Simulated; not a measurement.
Computed with DFT PBE, scalar-relativistic, plane waves, PAW. All cells share a 420 eV cutoff and Γ-centred k meshes spaced about 0.3 Å⁻¹ or finer (0.25 for metals, 2π included). No spin polarisation.

Relaxed structures of Zn₂Cl, with energies over the first row. Coordination counts Cl atoms around Zn (those within 1.25 times the shortest such distance or 1.15 times the sum of covalent radii; the shortest distance is added where it is long for a bond; a slash parts the counts of unlike sites).

| # | form | sites | V (Å³/atom) | coordination | ΔE (meV/atom) |
| --- | --- | --- | --- | --- | --- |
| 1 | I4_1/amd | Zn 8e; Cl 4a | 26.2 | Zn 2 from 2.7 Å | 0 |
| 2 | P-3m1 | Zn 2d; Cl 1a | 20.1 | Zn 3 from 2.8 Å | 20 |
| 3 | Cmcm | Zn 8g; Cl 4c | 21.2 | Zn 2 from 2.7 Å | 30 |
| 4 | I4_1/amd | Zn 8e; Cl 4b | 21.9 | Zn 2 from 2.8 Å | 103 |
| 5 | P4/mmm | Zn 1c, 1a; Cl 1d | 22.2 | Zn 2/8 from 3.6 Å | 106 |

A further structure, relaxed alike:

```cif
data_structure
_symmetry_space_group_name_H-M 'P 1'
_symmetry_Int_Tables_number 1
_cell_length_a 5.9276
_cell_length_b 5.9276
_cell_length_c 5.9276
_cell_angle_alpha 36.102
_cell_angle_beta 36.102
_cell_angle_gamma 36.102
_cell_volume 64.69
loop_
_atom_site_label
_atom_site_type_symbol
_atom_site_fract_x
_atom_site_fract_y
_atom_site_fract_z
_atom_site_occupancy
Zn1 Zn 0.25102 0.25102 0.25102 1
Zn2 Zn 0.66944 0.66944 0.66944 1
Cl1 Cl 0.81163 0.81163 0.81163 1
```

Task: Where does it fall in the ranking, and at what energy?

Result: It is the lowest, 30 meV/atom below row 1, with space group R3m (No. 160) and 21.6 Å³/atom. Counting Cl atoms around Zn, this cell has Zn 1/3 from 2.8 Å and row 1 has Zn 2 from 2.7 Å. Around Zn on its first site lie 3 Zn at 2.55 Å and 3 Cl at 2.76 Å; around Zn on its second site lie 1 Cl at 2.36 Å and 3 Zn at 2.55 Å; around Cl lie 1 Zn at 2.36 Å and 3 Zn at 2.76 Å.

For metals, differences of a few meV/atom aren't resolved. In R3m, P-3m1, P4/mmm an odd number of electrons in the primitive cell allows no gap without spin; a larger cell or a magnetic state could open one. With atoms moved at random, row 2 (by 71 meV/atom) fell into a lower structure. Row 1, row 3, row 4, row 5 and the further cell had no clear such test and can be saddle points. Some types were kept out of the candidates beforehand, so the set may lack a known form.

Timing: 6 of the runs behind this (PBE cell relaxation; inputs of 3 to 6 atoms) needed 35 s to 3.3 min of wall time each (median 2.2 min), on one thread of Arm Neoverse V1. Launch command: `dft run input.yaml --threads 1 --pin off --max-ram 2560MiB --backend cpu --events-out ev --progress --plain --runs-dir out`. The hosts were shared, so the times are rough. The program was a development build.
